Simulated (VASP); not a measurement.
## CsSnF3: single point with PBEsol

The system is CsSnF3.

```xyz
5
Lattice="4.7174 0.0000 0.0000 0.0000 4.7174 0.0000 0.0000 0.0000 4.7174" Properties=species:S:1:pos:R:3 pbc="T T T"
Cs    0.0000    0.0000    0.0000
Sn    2.3587    2.3587    2.3587
F     2.3587    2.3587    0.0000
F     2.3587    0.0000    2.3587
F     0.0000    2.3587    2.3587
```

The cell comes from a database or a generator and needn't be the stable form of this composition.

- Program: VASP 6.6.1
- Task: single point
- Functional: PBEsol
- Potentials or basis: VASP PAW PBE potentials, release 64 (Cs_sv, Sn_d, F)
- Cutoff: 520 eV
- k mesh: 4 × 4 × 4
- Occupations: gaussian, width 0.05 eV
- Spin: no spin polarisation

```yaml
Pressure: -0.1 GPa
Band_gap_on_the_k_mesh: 1.36 eV, direct
```

Levels at points of the mesh, in eV from the valence-band top:
| k point | band 20 | band 21 | band 22 | band 23 | band 24 | band 25 |
| --- | --- | --- | --- | --- | --- | --- |
| (0.00, 0.00, 0.00) | -4.81 | -4.81 | -4.81 | 3.54 | 3.54 | 3.73 |
| (0.50, 0.00, 0.00) | -4.95 | -4.95 | -2.49 | 1.96 | 4.19 | 4.19 |
| (0.50, 0.50, 0.00) | -4.97 | -4.67 | -1.19 | 2.43 | 2.43 | 4.47 |
| (0.50, 0.50, 0.50) | -4.66 | -4.66 | 0.00 | 1.36 | 1.36 | 1.36 |

Run time: 40 s on 1 thread of Intel(R) Xeon(R) Platinum 8559C (Emerald Rapids), on a shared host, peak memory 0.21 GiB.

Caveat: the PAW data sets were made with another functional, which shifts forces and pressure a little; spin-orbit coupling is left out, which moves the levels of the heavy elements. A k mesh can miss the band edges.
